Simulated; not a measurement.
All numbers below come from an electronic-structure code, DFT PBE, scalar-relativistic, plane waves, PAW. All cells share a 420 eV cutoff and Γ-centred k meshes spaced at most about 0.3 Å⁻¹ (about 0.25 or finer for metals, 2π included). No spin polarisation.

Formation energies are uncorrected and refer to the elements' standard structures at the same level.

These are static total energies at zero pressure. The comparison covers the computed candidates alone. These runs have no spin–orbit coupling, which can matter for Bi. The reference form of Se is held partly by dispersion forces, which this level lacks.

A search for BiSe4 gave 4 distinct relaxed structures. Coordination counts Se atoms around Bi (those within 1.25 times the shortest such distance or 1.15 times the sum of covalent radii, 1.27 where that leaves under three). Cells relaxed within their symmetry can be saddle points.

Question: What is the best candidate for BiSe4?

Answer: The one with space group P4/mcc (No. 124), reached from: a cell proposed by chemical analogy. It has a = 6.030 Å, c = 7.820 Å, 28.4 Å³/atom, no gap on the mesh. Bi is surrounded by 8 Se at 3.10 Å; around Se lie 1 Se at 2.37 Å and 2 Bi at 3.10 Å. Its energy over the elements is −0.08 eV/atom. Whether it is stable depends on the other phases of the system, which aren't compared here. An observed structure of this formula, if there is one, may be missing.

```yaml
crystal:
  lattice:
    - [6.02968, 0.00000, 0.00000]
    - [0.00000, 6.02968, 0.00000]
    - [0.00000, 0.00000, 7.82034]
  atoms:
    - { symbol: Bi, position: [0.00000, 0.00000, 0.75000] }
    - { symbol: Bi, position: [0.00000, 0.00000, 0.25000] }
    - { symbol: Se, position: [0.14717, 0.63026, 0.50000] }
    - { symbol: Se, position: [0.63026, 0.85283, 0.50000] }
    - { symbol: Se, position: [0.14717, 0.36974, 0.00000] }
    - { symbol: Se, position: [0.63026, 0.14717, 0.00000] }
    - { symbol: Se, position: [0.85283, 0.36974, 0.50000] }
    - { symbol: Se, position: [0.36974, 0.85283, 0.00000] }
    - { symbol: Se, position: [0.85283, 0.63026, 0.00000] }
    - { symbol: Se, position: [0.36974, 0.14717, 0.50000] }
```

Question: How much higher is the R-3m structure with 26.0 Å³/atom and coordination Bi 6 (reached from: a cell proposed by chemical analogy)?

Answer: 60 meV/atom. It has no gap on its mesh.

Question: How much higher is the I4/m structure with 32.3 Å³/atom and coordination Bi 4 (reached from: YbAu4 type (I4/m))?

Answer: 146 meV/atom. It has no gap on its mesh. It holds Se–Se chains (shortest 2.50 Å).
